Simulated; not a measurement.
## Lattice dynamics of Ag3As (model cell, started as anti-ReO3 type)

How does Ag3As (model cell, started as anti-ReO3 type) vibrate, and is this structure a minimum?

Method: DFT PBE, scalar-relativistic, plane waves, PAW.

Report form: the programs' logs are mostly left out.

The structure was built from a prototype and need not be the compound's stable phase.

## (1) Starting point

It takes space group Pm-3m (No. 221, cubic). Conventional cell: a = 5.760 Å, b = 5.760 Å, c = 5.760 Å, α = 90.00°, β = 90.00°, γ = 90.00°. As has 6 Ag at 2.88 Å nearest. Ag has 2 As at 2.88 Å nearest. Farther neighbours are not listed.

## (2) Relaxation, smearing width 0.01 eV

Harmonic phonons are second derivatives at a point where the forces vanish, and they are wanted at zero stress, so atoms and cell are relaxed first.

Contents of input.yaml:

```yaml
crystal:
  lattice:
    - [5.76, 0.0, 0.0]
    - [0.0, 5.76, 0.0]
    - [0.0, 0.0, 5.76]
  atoms:
    - { symbol: As, position: [0.0, 0.0, 0.0] }
    - { symbol: Ag, position: [0.5, 0.0, 0.0] }
    - { symbol: Ag, position: [0.0, 0.5, 0.0] }
    - { symbol: Ag, position: [0.0, 0.0, 0.5] }
kpoints:
  mp_grid: { grid: [6, 6, 6] }
hamiltonian:
  xc: pbe
scf:
  occupations: { method: gaussian, width: 0.01 }
output:
  forces: true
  stress: true
  eigenvalues: true
relax:
  adjacent_minimum: "off"
  f_tol: 0.005
  max_steps: 80
  cell: { stress_tol: 0.05 }
```

The run is started by

```console
> dft run input.yaml --threads 4 --pin off --max-ram 7168MiB --backend cpu --events-out ev --progress --plain --runs-dir out
```

It took 18 s on 4 threads of Arm Neoverse V1, shared host; peak memory 0.45 GiB; 67 s of CPU time.

Step by step:

| step | energy less that of the first step (eV) | largest force component (eV/Å) | pressure (GPa) | volume (Å³) |
| --- | --- | --- | --- | --- |
| 1 | 0.0000 | 0.0000 | -5.36 | 191.10 |
| 2 | -0.8857 | 0.0000 | -5.07 | 164.49 |
| 3 | -1.5407 | 0.0000 | -3.19 | 140.48 |
| 4 | -1.6719 | 0.0000 | 2.25 | 118.92 |
| 5 | -1.7126 | 0.0000 | -0.20 | 126.02 |
| 6 | -1.7132 | 0.0000 | -0.01 | 125.37 |
| 7* | -1.7053 | 0.0000 | -0.04 | 125.37 |

Relaxation steps marked * repeat the geometry before them on a plane-wave basis chosen anew for their cell, so energy and pressure can jump there.

Forces are held to the 48 operations that the run works with; a distortion that breaks them can't arise in this run.

| cell as run | before | after | change |
| --- | --- | --- | --- |
| a (Å) | 5.760 | 5.005 | -13.1 % |
| b (Å) | 5.760 | 5.005 | -13.1 % |
| c (Å) | 5.760 | 5.005 | -13.1 % |
| volume (Å³/atom) | 47.78 | 31.34 | -34.4 % |

Final coordinates:

```xyz
4
Lattice="5.0049 0.0000 0.0000 0.0000 5.0049 0.0000 0.0000 0.0000 5.0049" Properties=species:S:1:pos:R:3 pbc="T T T"
As    0.0000    0.0000    0.0000
Ag    2.5025    0.0000    0.0000
Ag    0.0000    2.5025    0.0000
Ag    0.0000    0.0000    2.5025
```

This step gave:

```
pressure           : -0.04312 GPa
gap on the k-mesh  : 1.249 eV
volume per atom    : 31.34 Å³
direct gap on mesh : 1.606 eV
```

In this step the volume went from 47.78 to 31.34 Å³/atom.

## (3) Relaxation, smearing width 0.02 eV

The relaxation is repeated from its end, on the mesh and smearing that suit the cell and gap now reached.

input.yaml, the sections that differ from step 2:

```yaml
crystal:
  lattice:
    - [5.0049222798, 0.0, 0.0]
    - [0.0, 5.0049222798, 0.0]
    - [0.0, 0.0, 5.0049222798]
  atoms:
    - { symbol: As, position: [0.0, 0.0, 0.0] }
    - { symbol: Ag, position: [0.5, 0.0, 0.0] }
    - { symbol: Ag, position: [0.0, 0.5, 0.0] }
    - { symbol: Ag, position: [0.0, 0.0, 0.5] }
scf:
  occupations: { method: gaussian, width: 0.02 }
# kpoints, hamiltonian, output, relax: as in step 2
```

Run time: 3.7 s. Hardware: 4 threads; peak memory 0.39 GiB; 14 s of CPU time.

Little changed from the start: no atom moved by 0.005 Å and no cell edge by 0.1 %.

In this step the volume went from 31.34 to 31.34 Å³/atom.

## (4) Tight relaxation

Phonons need a cell at rest on their own settings, so the relaxation is repeated with tight tolerances on forces and stress, using the mesh and the filling of the phonon run that follows.

input.yaml, the sections that differ from step 3:

```yaml
scf:
  occupations: { method: fixed }
output:
  forces: true
  stress: true
  eigenvalues: true
  write_density: true
  write_potential: true
  elf: true
  volumetric_format: npy
relax:
  adjacent_minimum: "off"
  f_tol: 0.001
  max_steps: 60
  cell: { stress_tol: 0.01 }
# crystal, kpoints, hamiltonian: as in step 3
```

Elapsed: 5.4 s, on 4 threads; peak memory 0.39 GiB.

Little changed from the start: no atom moved by 0.005 Å and no cell edge by 0.1 %.

Numbers from this step:

```
pressure           : -0.004362 GPa
gap on the k-mesh  : 1.252 eV
volume per atom    : 31.31 Å³
direct gap on mesh : 1.603 eV
```

Valence density in the ac plane at fractional y = 0.000, with atoms of As and Ag within 0.2 Å of it. It is the smooth field of the valence electrons, not physical close to the nuclei.

Ten steps, logarithmic in the rise over the least value, from '0' (0 e/Å³) to '9' (27 e/Å³), each cell a mean:
```
96322588742248
53211356521124
22111122210112
21100000000012
43100000000124
76310000000257
97410000000268
87410000000258
65210000000135
32100000000112
21100111100112
32111244311123
75212577631236
97323689742259
```
Columns run along a (5.0 Å), rows up along c (5.0 Å). Atoms in or near the plane, at fractional coordinates: As at (0.00, 0.00), Ag at (0.50, 0.00), Ag at (0.00, 0.50).

ELF in the ac plane at fractional y = 0.000, with atoms of As and Ag within 0.2 Å of it. It is the smooth field of the valence electrons, not physical close to the nuclei.

Ten even steps from '_' (0.03) to '@' (0.82), each cell a mean:
```
::==##++::++%%%%##----****::
**####++::--++**++::--**##**
##****--..::----::..::++****
----::::......::......::----
==--::....____..____....::--
##**==::..__________..::++##
@@##++::..________..::--**%%
@@##==::..__________..--++%%
++==--....__________..::--++
::::::..................::::
++++==--....::::::..::--++++
######==::--==++==::::**####
--++##++::==####**----**##==
::--##++::++@@@@##==--##**::
```
Columns run along a (5.0 Å), rows up along c (5.0 Å). Atoms in or near the plane, at fractional coordinates: As at (0.00, 0.00), Ag at (0.50, 0.00), Ag at (0.00, 0.50).

Electrostatic potential energy in the ac plane at fractional y = 0.000, with atoms of As and Ag within 0.2 Å of it. With pseudopotentials it is smooth inside the atoms' cores, unlike the true potential.

Values in eV, 14 rows by 14 columns, each cell a mean:
```
 12   2  -8   2  -3 -20 -31 -33 -27 -12   2  -2  -8  10
 -6  -9  -2   6   4  -8 -19 -22 -15  -2   6   4  -6  -8
 -4   0   6   8   8   4  -1  -3   1   6   9   8   4  -2
  1   4   7   9  10   9   8   8   8   9  10   9   6   2
-15  -8   3   8  10  10  10  10  10  10   9   6  -2 -12
-30 -23  -7   6  10  11  11  11  11  10   8   1 -15 -27
-33 -29 -13   4   9  11  11  11  11  10   8  -3 -22 -33
-33 -27 -11   5   9  11  11  11  11  10   8  -1 -19 -31
-23 -15  -1   7  10  11  11  11  11  10   9   4  -8 -20
 -5   0   6   9  10  10   9   9  10  10  10   8   4  -3
  1   4   7   9   9   7   5   4   6   8   9   8   6   2
 -9  -6   3   7   6  -1 -11 -13  -7   3   7   6  -2  -8
  6  -5  -6   4   0 -15 -27 -29 -23  -8   4   0  -9   2
 12   6  -9   1  -5 -23 -33 -33 -30 -15   1  -4  -6  12
```
Columns run along a (5.0 Å; values clipped at the 3rd and 97th percentile), rows up along c (5.0 Å). Atoms in or near the plane, at fractional coordinates: As at (0.00, 0.00), Ag at (0.50, 0.00), Ag at (0.00, 0.50).

The forces vanish by symmetry and the pressure is -0.004 GPa, within the tolerances set. The cell now holds 31.31 Å³/atom.

## (5) Zone-centre response

The zone centre comes first: it holds the modes that light can see, as far as symmetry allows. The response to a homogeneous field gives the Born charges and the dielectric tensor, and its change with displacement the Raman tensors.

Contents of input.yaml:

```yaml
crystal:
  lattice:
    - [5.0031983723, 0.0, 0.0]
    - [0.0, 5.0031983723, 0.0]
    - [0.0, 0.0, 5.0031983723]
  atoms:
    - { symbol: As, position: [0.0, 0.0, 0.0] }
    - { symbol: Ag, position: [0.5, 0.0, 0.0] }
    - { symbol: Ag, position: [0.0, 0.5, 0.0] }
    - { symbol: Ag, position: [0.0, 0.0, 0.5] }
kpoints:
  mp_grid: { grid: [6, 6, 6] }
hamiltonian:
  xc: pbe
scf:
  occupations: { method: fixed }
output:
  eigenvalues: true
phonons:
  method: dfpt
  dielectric: true
  rigid_motions: translations
  raman: true
```

Run time: 6.2 min. Hardware: 4 threads; peak memory 1.8 GiB.

This step gave:

```
sum-rule residual before enforcement                    : 3.83e-5 eV/Å²
miss of the charge sum rule                             : 0.007047 e
estimated error of the dielectric tensor                : 0.03680
estimated error of the Born charges                     : 0.02469 e
point group                                             : m-3m
highest optical mode at the zone centre (no LO-TO term) : 248.9 cm⁻¹
lowest optical zone-centre mode                         : -59.19 cm⁻¹
mean high-frequency dielectric constant                 : 7.114
largest Born charge (third of the trace)                : -1.157 e
top of the zone-centre spectrum with the field          : 252.5 cm⁻¹
```

Without the LO-TO term. Patterns of degenerate modes are one choice out of their space. Modes at Γ, with each element's share of the kinetic energy (negative means imaginary):

| mode | frequency (cm⁻¹) | symmetry | As % | Ag % |
| --- | --- | --- | --- | --- |
| 1 | -59.2 | T1u | 25 | 75 |
| 2 | -59.2 | T1u | 25 | 75 |
| 3 | -59.2 | T1u | 25 | 75 |
| 4 | -37.4 | T2u | 0 | 100 |
| 5 | -37.4 | T2u | 0 | 100 |
| 6 | -37.4 | T2u | 0 | 100 |
| 7 | 0.0 | acoustic | 19 | 81 |
| 8 | 0.0 | acoustic | 19 | 81 |
| 9 | 0.0 | acoustic | 19 | 81 |
| 10 | 248.9 | T1u | 56 | 44 |
| 11 | 248.9 | T1u | 56 | 44 |
| 12 | 248.9 | T1u | 56 | 44 |

Displacements in mode 2 (-59.2 cm⁻¹), the largest set to 1:
```
As1 -0.49  0.11  1.00
Ag2 -0.45 -0.09 -0.80
Ag3  0.39  0.10 -0.80
Ag4  0.39 -0.09  0.91
```

Displacements in mode 10 (248.9 cm⁻¹), the largest set to 1:
```
As1  1.00  0.00  0.00
Ag2 -0.73  0.00  0.00
Ag3  0.02  0.00  0.00
Ag4  0.02  0.00  0.00
```

Optical modes at the zone centre, without and with the macroscopic field of the longitudinal modes; each column is sorted by frequency, so a row need not hold one and the same mode. Modes with and without the field, by row:

| rank among optical modes | no field (cm⁻¹) | q along (1, 0, 0) (cm⁻¹) |
| --- | --- | --- |
| 1 | -59.2 | -59.2 |
| 2 | -59.2 | -59.2 |
| 3 | -59.2 | -59.2 |
| 4 | -37.4 | -37.4 |
| 5 | -37.4 | -37.4 |
| 6 | -37.4 | -37.4 |
| 7 | 248.9 | 248.9 |
| 8 | 248.9 | 248.9 |
| 9 | 248.9 | 252.5 |

Born charge (rows field, columns displacement) (e), principal values of the symmetric part by kind of site:

| atom | atoms with these values | low | middle | high | mean |
| --- | --- | --- | --- | --- | --- |
| As1 | 1 | -1.16 | -1.16 | -1.16 | -1.16 |
| Ag2 | 3 | -0.05 | -0.05 | 1.26 | 0.39 |

In full for As1:

```
-1.16  0.00  0.00
 0.00 -1.16  0.00
 0.00  0.00 -1.16
```

High-frequency dielectric tensor:

```
7.11 0.00 0.00
0.00 7.11 0.00
0.00 0.00 7.11
```

Transverse modes; imaginary modes are left out. Infrared lines, with heights relative to the strongest:

| position (cm⁻¹) | label | relative intensity |
| --- | --- | --- |
| 249 | T1u | 100 |

Before it was imposed, the acoustic sum rule was missed by 3.8e-5 eV/Å² and the charge sum rule by 0.0070 e. Small misses are needed for a sound result but don't prove that mesh and cutoff are converged. The lowest optical mode is imaginary, 59.2i cm⁻¹, so the energy falls along it.

The log warns of the k mesh: “the force constants stand on the 6×6×6 k-mesh, whose period is 10.52 times the interband length at k = (0.0000, -0.5000, -0.5000), direct gap 1.603 eV, under 14: take them and everything formed from them as unconverged”.

## (6) The dispersion

Stability and thermal properties need the whole zone. Linear response on a 2×2×2 q mesh gives force constants as far as a supercell of that size would, and the tensors from the zone-centre run are typed in so that the long-range dipole term is interpolated apart.

input.yaml, the sections that differ from step 5:

```yaml
phonons:
  method: dfpt
  qmesh: [2, 2, 2]
  temperatures: { t_max: 1000, t_step: 50 }
  qpath:
    path:
      - [[0.0, 0.0, 0.0], [0.0, 0.5, 0.0], [0.5, 0.5, 0.0], [0.0, 0.0, 0.0], [0.5, 0.5, 0.5], [0.0, 0.5, 0.0]]
      - [[0.5, 0.5, 0.5], [0.5, 0.5, 0.0]]
    npoints: 10
  non_analytic_term:
    high_frequency_dielectric_tensor: [[7.1137, 0.0, 0.0], [0.0, 7.1137, 0.0], [0.0, 0.0, 7.1137]]
    born_effective_charges:
      - { species: As, tensor: [[-1.1573, 0.0, 0.0], [0.0, -1.1573, 0.0], [0.0, 0.0, -1.1573]] }
      - { species: Ag, tensor: [[1.2619, 0.0, 0.0], [0.0, -0.0523, 0.0], [0.0, 0.0, -0.0523]] }
      - { species: Ag, tensor: [[-0.0523, 0.0, 0.0], [0.0, 1.2619, 0.0], [0.0, 0.0, -0.0523]] }
      - { species: Ag, tensor: [[-0.0523, 0.0, 0.0], [0.0, -0.0523, 0.0], [0.0, 0.0, 1.2619]] }
    source: "zone-centre run at this cell"
# crystal, kpoints, hamiltonian, scf, output: as in step 5
```

Elapsed: 2.7 min, on 4 threads; peak memory 1.1 GiB.

Numbers from this step:

* sum-rule residual before enforcement: 1.03e-4 eV/Å²
* lowest frequency on the path: -59.19 cm⁻¹
* highest frequency on the path or at a solved wavevector: 252.5 cm⁻¹
* lowest mode on the q mesh (acoustic modes at Γ apart): -59.19 cm⁻¹

Frequencies (cm⁻¹) solved at each irreducible wavevector; negative means imaginary. Frequencies by wavevector, by row:

| q in reciprocal lattice units | star | mode 1 | mode 2 | mode 3 | mode 4 | mode 10 | mode 11 | mode 12 |
| --- | --- | --- | --- | --- | --- | --- | --- | --- |
| 0 0 0 | 1 | -59.2 | -59.2 | -59.2 | -37.4 | 248.9 | 248.9 | 248.9 |
| 0 0 -0.5 | 3 | -56 | -56 | -37.6 | -34.9 | 202.6 | 247.5 | 247.5 |
| 0 -0.5 -0.5 | 3 | -49 | -36.8 | -36.8 | 36.5 | 200.1 | 200.1 | 246 |
| -0.5 -0.5 -0.5 | 1 | 36.7 | 36.7 | 36.7 | 37.8 | 197.3 | 197.3 | 197.3 |

Interpolated from a 2×2×2 q mesh, with the LO-TO term (at Γ the limit along the path; where Γ stands inside the path, tables give the limit on arrival). The phonon branches at the labelled points (cm⁻¹):

| point | branch 1 | branch 2 | branch 3 | branch 4 | branch 9 | branch 10 | branch 11 | branch 12 |
| --- | --- | --- | --- | --- | --- | --- | --- | --- |
| Γ | -59 | -59 | -59 | -37 | 0 | 249 | 249 | 252 |
| halfway | -57 | -57 | -42 | -36 | 94 | 237 | 248 | 248 |
| X | -56 | -56 | -38 | -35 | 163 | 203 | 248 | 248 |
| halfway | -51 | -40 | -37 | 8 | 162 | 201 | 233 | 247 |
| M | -49 | -37 | -37 | 36 | 166 | 200 | 200 | 246 |
| halfway | -52 | -40 | -40 | -8 | 95 | 233 | 236 | 248 |
| Γ | -59 | -59 | -59 | -37 | 0 | 249 | 249 | 252 |
| halfway | -16 | -16 | -16 | 5 | 96 | 232 | 232 | 236 |
| R | 37 | 37 | 37 | 38 | 169 | 197 | 197 | 197 |
| halfway | -12 | -11 | -4 | 9 | 162 | 200 | 231 | 233 |
| X | -56 | -56 | -38 | -35 | 163 | 203 | 248 | 248 |
| jump to R | 37 | 37 | 37 | 38 | 169 | 197 | 197 | 197 |
| halfway | 3 | 3 | 37 | 37 | 166 | 199 | 199 | 231 |
| M | -49 | -37 | -37 | 36 | 166 | 200 | 200 | 246 |

[end of part 1 of 2]

[Logs are printed without paths, hosts, clocks, repeated set-up lines and the standing remarks that a program may print on its own settings, such as how far it seeks lower states.]

[Hosts, paths, dates, database ids (printed as entryN), source tags and the programs' standing remarks are cut or masked in the printed files.]
